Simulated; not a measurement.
Theory: DFT PBE, scalar-relativistic, plane waves, PAW. Settings: cutoff 420 eV, Γ-centred meshes spaced at most about 0.3 Å⁻¹ (2π included), Gaussian smearing. No spin polarisation.

All energies are static (0 K, no zero-point motion).

Two forms of Al₂GaN₃ were relaxed alike.

A.

```yaml
crystal:
  lattice:
    - [-1.57551, 1.57551, 6.66035]
    - [1.57551, -1.57551, 6.66035]
    - [1.57551, 1.57551, -6.66035]
  atoms:
    - { symbol: Al, position: [0.66858, 0.66858, 0.00000] }
    - { symbol: Al, position: [0.33142, 0.33142, 0.00000] }
    - { symbol: Ga, position: [0.00000, 0.00000, 0.00000] }
    - { symbol: N, position: [0.75000, 0.25000, 0.50000] }
    - { symbol: N, position: [0.08811, 0.58811, 0.50000] }
    - { symbol: N, position: [0.41189, 0.91189, 0.50000] }
```

B.

```yaml
crystal:
  lattice:
    - [4.73627, -2.73321, 0.00000]
    - [4.73627, 2.73321, 0.00000]
    - [0.00000, 0.00000, 5.10255]
  atoms:
    - { symbol: Al, position: [0.83358, 0.50216, 0.50026] }
    - { symbol: Al, position: [0.49784, 0.16642, 0.50026] }
    - { symbol: Al, position: [0.50216, 0.83358, 0.00026] }
    - { symbol: Al, position: [0.16642, 0.49784, 0.00026] }
    - { symbol: Ga, position: [0.16914, 0.83086, 0.50079] }
    - { symbol: Ga, position: [0.83086, 0.16914, 0.00079] }
    - { symbol: N, position: [0.16679, 0.49071, 0.37505] }
    - { symbol: N, position: [0.50929, 0.83321, 0.37505] }
    - { symbol: N, position: [0.82453, 0.17547, 0.38860] }
    - { symbol: N, position: [0.17547, 0.82453, 0.88860] }
    - { symbol: N, position: [0.49071, 0.16679, 0.87505] }
    - { symbol: N, position: [0.83321, 0.50929, 0.87505] }
```

**Question.** Which form is favoured at zero pressure, and by what margin per atom?

**Answer.** B is lower, by 16 meV/atom. A has Al and Ga ordered on zinc blende sites, space group I-4m2 (No. 119), 11.0 Å³/atom and a gap of 3.02 eV on its mesh; B has Al and Ga ordered on wurtzite sites, space group Cmc2_1 (No. 36), 11.0 Å³/atom and a gap of 3.23 eV. In A, around Al lie 4 N at 1.91 Å; Ga is surrounded by 4 N at 1.96 Å; around N on a site of symmetry -4m2 lie 4 Al at 1.91 Å; 1 more site not described. In B, around Al lie 4 N at 1.90–1.91 Å; around Ga lie 4 N at 1.97–1.98 Å; N on a site of symmetry 1 is surrounded by 3 Al at 1.90–1.91 Å and 1 Ga at 1.97 Å; 1 more site not described. Both come from invented guesses.

Kohn–Sham gaps at this level usually fall short of measured ones. Cells relaxed within their symmetry can be saddle points.
